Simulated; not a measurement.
Computed with an electronic-structure code (plane waves, PAW, 420 eV cutoff): PBE, scalar-relativistic, collinear spin, Γ-centred 10×10×8 mesh, 0.05 eV Gaussian smearing. The datasets are the program's generated set soft_2.

A crystal of composition XSe, relaxed at this level of theory, gives this pattern between 10° and 80°.

Cu Kα1 powder pattern (kinematic, no thermal factors).
```json
{"2θ (°)": "23.02", "relative intensity": "5"}
{"2θ (°)": "24.57", "relative intensity": "47"}
{"2θ (°)": "33.91", "relative intensity": "100"}
{"2θ (°)": "43.24", "relative intensity": "33"}
{"2θ (°)": "47.03", "relative intensity": "9"}
{"2θ (°)": "49.55", "relative intensity": "4"}
{"2θ (°)": "50.36", "relative intensity": "7"}
{"2θ (°)": "53.77", "relative intensity": "11"}
{"2θ (°)": "56.06", "relative intensity": "23"}
{"2θ (°)": "65.80", "relative intensity": "19"}
{"2θ (°)": "68.51", "relative intensity": "5"}
{"2θ (°)": "71.37", "relative intensity": "5"}
{"2θ (°)": "73.33", "relative intensity": "21"}
{"2θ (°)": "78.87", "relative intensity": "9"}
{"2θ (°)": "79.32", "relative intensity": "6"}
```

Question: Which lattice and cell does the pattern come from?

Answer: Hexagonal, space group P-6m2 (No. 187), a = 4.181 Å, b = 4.181 Å, c = 3.861 Å, α = 90.00°, β = 90.00°, γ = 120.00°. The line positions fix the lattice at most, not the space group, and lines under 1 % of the strongest aren't listed; this is the group of the computed cell.

The calculation on XSe, where X is one element, gave:

```
Band gap                                              : zero (metallic)
Density of states at the Fermi level                  : about 0.02 states/(eV·atom) (so small a value isn't resolved on this mesh)
Magnetic state                                        : ferromagnetic
Site spin moments                                     : X 6.82; Se -0.07 μB
Spin moment of the cell                               : 7.00 μB
Bader charges                                         : X 1.35; Se -1.35 e
f electrons (orthogonalised atomic orbitals)          : X 6.90
Formation energy from the elements (0 K, uncorrected) : -1.87 eV/atom
Bulk modulus (Birch–Murnaghan)                        : 39 GPa
Pressure derivative B0′                               : 4.3
```

Sites: X on 1a, Se on 1f.

Question: Which element is X?
A. Eu
B. Tb
C. Pm
D. Gd

Answer: A. X is Eu, so the compound is EuSe.

This is a trial structure; measured cells of the compound in the Crystallography Open Database are in space group Fm-3m (rock salt).

Semilocal functionals without a Hubbard U often give a metal, as here, for f-electron compounds that are insulators. These numbers lack spin–orbit coupling. The run wasn't fully tested for a lower electronic state. Site moments are of spin, integrated over atomic spheres. The moments were started parallel, and the real magnetic order may be another.

Time and hardware: 8 of the runs behind this (inputs of 2 atoms) took 33 to 69 s of wall time each (median 56 s), on 2 threads of Arm Neoverse V1. Launch command: `dft run input.yaml --threads 2 --pin off --max-ram 2662MiB --backend cpu --events-out ev --progress --plain --runs-dir out`. The hosts were shared, and the program was a development build.
